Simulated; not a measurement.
The system is CuO.

```xyz
2
Lattice="2.5526 0.0000 0.0000 0.0000 2.5526 0.0000 0.0000 0.0000 2.5526" Properties=species:S:1:pos:R:3 pbc="T T T"
Cu    0.0000    0.0000    0.0000
O     1.2763    1.2763    1.2763
```

Measurements of this composition are mostly on another form, of space group No. 15.

```yaml
Program: an electronic-structure code
Task: relaxation of cell and atoms
Functional: PBE
Potentials_or_basis: built-in PAW
Cutoff: "420 eV (not typed: the program's choice for these potentials)"
k_mesh: 10 × 10 × 10
Occupations: fermi-dirac, width 0.05 eV
Spin: no spin polarisation
```

At the start: volume 8.32 Å³/atom.

Problem. How do energy, volume and symmetry change on relaxing?

Solution. It ends after 8 steps and the volume is 9.15 Å³/atom (+10.1 %); space group Pm-3m (No. 221, to 0.05 Å).

Step by step:
```csv
step,energy change (eV),largest force (eV/Å),volume (Å³)
1,0.0000,0.0000,16.63
2,-0.0657,0.0000,17.36
3,-0.0876,0.0000,18.11
4,-0.0875,0.0000,18.22
5,-0.0991,0.0000,18.22
6,-0.0990,0.0000,18.30
7,-0.0989,0.0000,18.31
8,-0.0994,0.0000,18.31
```

Final structure:
```
CELL_PARAMETERS angstrom
2.63566 0.00000 0.00000
0.00000 2.63566 0.00000
0.00000 0.00000 2.63566
ATOMIC_POSITIONS crystal
Cu 0.00000 0.00000 0.00000
O 0.50000 0.50000 0.50000
```

Caveat: the plane-wave basis is chosen anew once the cell has moved, so the energies of steps on either side of that aren't comparable; the pressure holds a Pulay correction of +0.7 GPa for the finite cutoff; an odd number of electrons without spin polarisation forces a metal; a magnetic or distorted state may lie lower; the run has no spin polarisation.

Time and hardware: the PBE cell relaxation behind this (2 atoms in its input) took 4.9 s on 2 threads of Arm Neoverse V2, with a peak memory of 0.29 GiB. Command: `dft run input.yaml --threads 2 --pin off --max-ram 5632MiB --backend cpu --events-out ev --progress --plain --runs-dir out`. The host was shared, so the time is rough. The program was a development build.
